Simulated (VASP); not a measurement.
Wanted: the native input for a VASP 6.6.1 run.

| Property | Result |
| --- | --- |
| Task | single point |
| Functional | PBEsol |
| Potentials or basis | VASP PAW PBE potentials, release 64 (Sr_sv, Hf_pv, O) |
| Cutoff | 520 eV |
| k mesh | 6 × 6 × 6 |
| Occupations | gaussian, width 0.02 eV |
| Spin | no spin polarisation |
| Dipole correction | no |
| Further INCAR settings | ALGO = Normal; EDIFF = 1e-07; NBANDS = 27 |

The structure of SrHfO3 lies in POSCAR:

```
SrHfO3
1.0
    4.1432224964      0.0000000000      0.0000000000
    0.0000000000      4.1432224964      0.0000000000
    0.0000000000      0.0000000000      4.0908756503
Sr Hf O
1 1 3
Direct
    0.0000000000      0.0000000000      0.0000000000
    0.5000000000      0.5000000000      0.5000000000
    0.5000000000      0.5000000000      0.0000000000
    0.5000000000      0.0000000000      0.5000000000
    0.0000000000      0.5000000000      0.5000000000
```

The cell comes from a database or a generator and needn't be the stable form of this composition.

One way to write it, as run:

INCAR

```
PREC = Accurate
ENCUT = 520
EDIFF = 1E-7
ISMEAR = 0
SIGMA = 0.02
LREAL = False
LASPH = True
NELM = 100
ALGO = Normal
ISIF = 2
LWAVE = False
LCHARG = False
GGA = PS
NBANDS = 27
```

KPOINTS

```
regular mesh
0
Gamma
  6 6 6
```

Potentials or basis: VASP PAW PBE potentials, release 64 (Sr_sv, Hf_pv, O).

The run is started by

```console
$ cat potpaw_PBE.64/Sr_sv/POTCAR potpaw_PBE.64/Hf_pv/POTCAR potpaw_PBE.64/O/POTCAR > POTCAR
$ mpirun -np 1 vasp_std > vasp.out
```

It gave:

```yaml
Pressure: -3.6 GPa
Band_gap_on_the_k_mesh: 3.60 eV, indirect (least direct gap 3.89 eV)
```

Caveat: the PAW data sets were made with another functional, which shifts forces and pressure a little; spin-orbit coupling is left out, which moves the levels of the heavy elements.

Run time: 38 s on 1 thread of AMD EPYC 9R45 96-Core Processor (Zen 5), with other jobs on the host, peak memory 0.2 GiB.
